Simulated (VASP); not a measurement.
# CdO (Pm-3m) in VASP: a series of runs, part 2 of 4

VASP 6.6.1. Earlier steps stand in the parts before.

## Step 3: Relaxation of cell and atoms, LDA, target pressure 112.5 GPa, at which the enthalpy is minimised

This run uses another cell than the first one, of 9.14 Å³/atom, 0.933 times its volume.

INCAR

```
ALGO = Normal
EDIFF = 1E-7
EDIFFG = -0.002
ENCUT = 520
IBRION = 2
ISIF = 3
ISMEAR = 0
LASPH = T
LCHARG = F
LREAL = F
LWAVE = F
NELM = 100
NSW = 80
PREC = Accurate
PSTRESS = 1125.0
SIGMA = 0.1
```

KPOINTS

```
k-points
0
Gamma
  14 14 14
```

POSCAR

```
CdO                                     
1.0
    2.6346088113      0.0000000000      0.0000000000
    0.0000000000      2.6346088113      0.0000000000
    0.0000000000      0.0000000000      2.6346088113
  Cd              O             
     1     1
Direct
     0.0000000000000000    0.0000000000000000    0.0000000000000000
     0.5000000000000000    0.5000000000000000    0.5000000000000000
```

Potentials or basis: VASP PAW LDA potentials, release 64 (Cd, O).

Command:

```sh
$ cat potpaw_LDA.64/Cd/POTCAR potpaw_LDA.64/O/POTCAR > POTCAR
$ mpirun -np 1 vasp_std > vasp.out
```

OUTCAR:

```text
EDIFF = 1E-7
   EDIFFG = -0.002
   ENCUT = 520
   IBRION = 2
   ISIF = 3
   ISMEAR = 0
   LASPH = T
   LREAL = F
   NELM = 100
   NSW = 80
   PREC = Accurate
   PSTRESS = 1125.0

 ion  position               nearest neighbor table
   1  0.000  0.000  0.000-   2 2.28   2 2.28   2 2.28   2 2.28   2 2.28   2 2.28   2 2.28   2 2.28

   2  0.500  0.500  0.500-   1 2.28   1 2.28   1 2.28   1 2.28   1 2.28   1 2.28   1 2.28   1 2.28

  LATTYP: Found a simple cubic cell.
 ALAT       =     2.6346088113

  Lattice vectors:

 A1 = (   2.6346088113,   0.0000000000,   0.0000000000)
 A2 = (   0.0000000000,   2.6346088113,   0.0000000000)
 A3 = (   0.0000000000,   0.0000000000,   2.6346088113)

Analysis of symmetry for initial positions (statically):
=====================================================================
 Subroutine PRICEL returns:
 Original cell was already a primitive cell.

 Routine SETGRP: Setting up the symmetry group for a
 simple cubic supercell.

 Subroutine GETGRP returns: Found 48 space group operations
 (whereof 48 operations were pure point group operations)
 out of a pool of 48 trial point group operations.

The static configuration has the point symmetry O_h .

Analysis of symmetry for dynamics (positions and initial velocities):
=====================================================================
 Subroutine PRICEL returns:
 Original cell was already a primitive cell.

 Routine SETGRP: Setting up the symmetry group for a
 simple cubic supercell.

 Subroutine GETGRP returns: Found 48 space group operations
 (whereof 48 operations were pure point group operations)
 out of a pool of 48 trial point group operations.

The dynamic configuration has the point symmetry O_h .

 Subroutine INISYM returns: Found 48 space group operations
 (whereof 48 operations are pure point group operations),
 and found     1 'primitive' translations

[... 125 lines left out ...]
 conjugate gradient relaxation of ions
 non-spin polarized calculation
 Gauss-broadening in eV      SIGMA  =   0.10
  energy-cutoff  :      520.00
  volume of cell :       18.29
 maximum number of plane-waves:       508
 NGX is ok and might be reduce to    20
   NGX =  9   NGY =  9   NGZ =  9

--------------------------------------- Ionic step        1  -------------------------------------------

 number of electron      18.0000008 magnetization

 Free energy of the ion-electron system (eV)
  ---------------------------------------------------
  ext. energy  EPLUGINS =         0.00000000
  ---------------------------------------------------
  free energy    TOTEN  =        -7.65419524 eV

  energy without entropy =       -7.65408436  energy(sigma->0) =       -7.65413980

------------------------ aborting loop because EDIFF is reached ----------------------------------------

  FORCE on cell =-STRESS in cart. coord.  units (eV):
  Direction    XX          YY          ZZ          XY          YZ          ZX
  --------------------------------------------------------------------------------------
  -------------------------------------------------------------------------------------
  Total        8.5587791      8.5587791      8.5587791     -0.0000000     -0.0000000      0.0000000
  in kB      749.8492857    749.8492857    749.8492857     -0.0000000     -0.0000000      0.0000000
  external PRESSURE =    -375.1507143 kB  Pullay stress =    1125.0000000 kB
[... 25 lines left out ...]
--------------------------------------- Ionic step        2  -------------------------------------------

 number of electron      18.0000013 magnetization

 E-fermi :  11.4723     XC(G=0): -16.5401

 val. band max:       10.9405571646   @ k =   0.5000   0.0000   0.0000
 cond. band min:      13.3585953987   @ k =   0.0000   0.0000   0.0000
 fundamental gap:      2.4180382342
 Fermi energy:        11.4722602413

 k-point     1 :       0.0000    0.0000    0.0000
  band No.  band energies     occupation
      1     -13.3365      2.00000
      2      -2.1412      2.00000
      3      -2.1412      2.00000
      4       3.4006      2.00000
      5       3.4006      2.00000
      6       3.4006      2.00000
      7       7.0433      2.00000
      8       7.0433      2.00000
      9       7.0433      2.00000
     10      13.3586      0.00000
     11      28.9237      0.00000
     12      28.9237      0.00000
     13      36.2697      0.00000
[... 595 lines left out ...]
--------------------------------------- Ionic step        8  -------------------------------------------

 number of electron      18.0000001 magnetization

 Free energy of the ion-electron system (eV)
  ---------------------------------------------------
  ext. energy  EPLUGINS =         0.00000000
  ---------------------------------------------------
  free energy    TOTEN  =        -6.97113150 eV

  energy without entropy =       -6.97108992  energy(sigma->0) =       -6.97111071

 E-fermi :   6.7165     XC(G=0): -14.8201

 val. band max:        6.5773859320   @ k =   0.5000   0.0000   0.0000
 cond. band min:       6.7750736168   @ k =   0.0000   0.0000   0.0000
 fundamental gap:      0.1976876848
 Fermi energy:         6.7164578561

 k-point     1 :       0.0000    0.0000    0.0000
  band No.  band energies     occupation
      1     -13.9000      2.00000
      2      -3.7041      2.00000
      3      -3.7041      2.00000
      4      -0.2589      2.00000
      5      -0.2589      2.00000
      6      -0.2589      2.00000
      7       4.2033      2.00000
      8       4.2033      2.00000
      9       4.2033      2.00000
     10       6.7751      0.40713
     11      22.9864      0.00000
     12      22.9864      0.00000
     13      27.5116      0.00000
[... 401 lines left out ...]
  energy  without entropy=       -6.9710899225  energy(sigma->0) =       -6.97111071

  enthalpy is  TOTEN    =         5.0409872196 eV   P V=       12.0121187160

 reached required accuracy - stopping structural energy minimisation
```

It took 37 s on 1 thread of Intel Xeon 6975P-C (Granite Rapids), shared host; peak memory 0.15 GiB.

What came out:

```
Free energy                                            : -6.9711 eV
Relaxed volume                                         : 8.55 Å³/atom
Relaxed cell                                           : a = 2.577 Å, b = 2.577 Å, c = 2.577 Å, α = 90.00°, β = 90.00°, γ = 90.00°
Space group after relaxing (to 0.05 Å)                 : Pm-3m (No. 221)
Energy change on relaxing (the enthalpy is what falls) : +341.5 meV/atom
Ionic steps                                            : 8
Pressure after relaxing                                : 112.5 GPa
Band gap on the k mesh                                 : 0.20 eV, indirect (least direct gap 2.57 eV)
```

Step by step:
| step | energy change (eV) | largest force (eV/Å) | pressure (GPa) | volume (Å³) |
| --- | --- | --- | --- | --- |
| 1 | 0.0000 | 0.0000 | 74.98 | 18.29 |
| 2 | 6.1727 | 0.0000 | 391.09 | 13.19 |
| 3 | 0.5975 | 0.0000 | 107.93 | 17.23 |
| 4 | 0.6608 | 0.0000 | 111.36 | 17.14 |
| 5 | 0.6820 | 0.0000 | 112.40 | 17.11 |
| 6 | 0.6982 | 0.0000 | 113.26 | 17.09 |
| 7 | 0.6389 | 0.0000 | 110.08 | 17.17 |
| 8 | 0.6831 | 0.0000 | 112.52 | 17.11 |

Final structure:
```yaml
crystal:
  lattice:
    - [2.57667, 0.00000, 0.00000]
    - [0.00000, 2.57667, 0.00000]
    - [0.00000, 0.00000, 2.57667]
  atoms:
    - { symbol: Cd, position: [0.00000, 0.00000, 0.00000] }
    - { symbol: O, position: [0.50000, 0.50000, 0.50000] }
```

Levels at points of the mesh, in eV from the valence-band top:
| k point | band 5 | band 6 | band 7 | band 8 | band 9 | band 10 | band 11 | band 12 | band 13 |
| --- | --- | --- | --- | --- | --- | --- | --- | --- | --- |
| (0.00, 0.00, 0.00) | -6.84 | -6.84 | -2.37 | -2.37 | -2.37 | 0.20 | 16.41 | 16.41 | 20.93 |
| (0.50, 0.00, 0.00) | -8.67 | -6.71 | -4.75 | 0.00 | 0.00 | 6.07 | 8.54 | 14.71 | 17.56 |
| (0.50, 0.50, 0.00) | -7.08 | -6.60 | -6.60 | -5.94 | -1.24 | 5.10 | 11.55 | 11.55 | 17.88 |
| (0.50, 0.50, 0.50) | -5.88 | -5.88 | -0.59 | -0.59 | -0.59 | 6.00 | 6.00 | 6.00 | 14.93 |

Caveat: the cell is relaxed towards a set pressure, so the enthalpy falls and the energy may rise. A k mesh can miss the band edges.

## Step 4: Relaxation of cell and atoms, LDA, target pressure 112.5 GPa, at which the enthalpy is minimised

This run uses another cell than the first one, of 8.55 Å³/atom, 0.872 times its volume.

INCAR is that of step 3.

KPOINTS is that of step 3.

POSCAR

```
CdO                                     
1.0
    2.5766725167     -0.0000000000     -0.0000000000
   -0.0000000000      2.5766725167      0.0000000000
    0.0000000000     -0.0000000000      2.5766725167
  Cd              O             
     1     1
Direct
     0.0000000000000000    0.0000000000000000    0.0000000000000000
     0.5000000000000000    0.5000000000000000    0.5000000000000000
```

Command:

```sh
$ cat potpaw_LDA.64/Cd/POTCAR potpaw_LDA.64/O/POTCAR > POTCAR
$ mpirun -np 1 vasp_std > vasp.out
```

Wall time 12 s (1 thread of Intel Xeon 6975P-C (Granite Rapids), shared host); peak memory 0.14 GiB.

It converged, with:

| Item | Value |
| --- | --- |
| Free energy | -6.9707 eV |
| Relaxed volume | 8.55 Å³/atom |
| Relaxed cell | a = 2.577 Å, b = 2.577 Å, c = 2.577 Å, α = 90.00°, β = 90.00°, γ = 90.00° |
| Space group after relaxing (to 0.05 Å) | Pm-3m (No. 221) |
| Energy change on relaxing (the enthalpy is what falls) | -0.8 meV/atom |
| Ionic steps | 3 |
| Pressure after relaxing | 112.5 GPa |
| Band gap on the k mesh | 0.20 eV, indirect (least direct gap 2.57 eV) |

Step by step:
| step | energy change (eV) | largest force (eV/Å) | pressure (GPa) | volume (Å³) |
| --- | --- | --- | --- | --- |
| 1 | 0.0000 | 0.0000 | 112.55 | 17.11 |
| 2 | -0.0043 | 0.0000 | 112.37 | 17.11 |
| 3 | -0.0016 | 0.0000 | 112.50 | 17.11 |

Final structure:
```cif
data_structure
_symmetry_space_group_name_H-M 'P 1'
_symmetry_Int_Tables_number 1
_cell_length_a 2.5768
_cell_length_b 2.5768
_cell_length_c 2.5768
_cell_angle_alpha 90.000
_cell_angle_beta 90.000
_cell_angle_gamma 90.000
_cell_volume 17.11
loop_
_atom_site_label
_atom_site_type_symbol
_atom_site_fract_x
_atom_site_fract_y
_atom_site_fract_z
_atom_site_occupancy
Cd1 Cd 0.00000 0.00000 0.00000 1
O1 O 0.50000 0.50000 0.50000 1
```

Levels at points of the mesh, in eV from the valence-band top:
```tsv
k point	band 6	band 7	band 8	band 9	band 10	band 11	band 12	band 13
(0.00, 0.00, 0.00)	-6.84	-2.37	-2.37	-2.37	0.20	16.41	16.41	20.93
(0.50, 0.00, 0.00)	-6.71	-4.75	0.00	0.00	6.07	8.54	14.71	17.56
(0.50, 0.50, 0.00)	-6.60	-6.60	-5.94	-1.24	5.10	11.55	11.55	17.88
(0.50, 0.50, 0.50)	-5.88	-0.59	-0.59	-0.59	5.99	5.99	5.99	14.93
```

Caveat: the cell is relaxed towards a set pressure, so the enthalpy falls and the energy may rise. A k mesh can miss the band edges.

(Continued in part 3 of 4.)
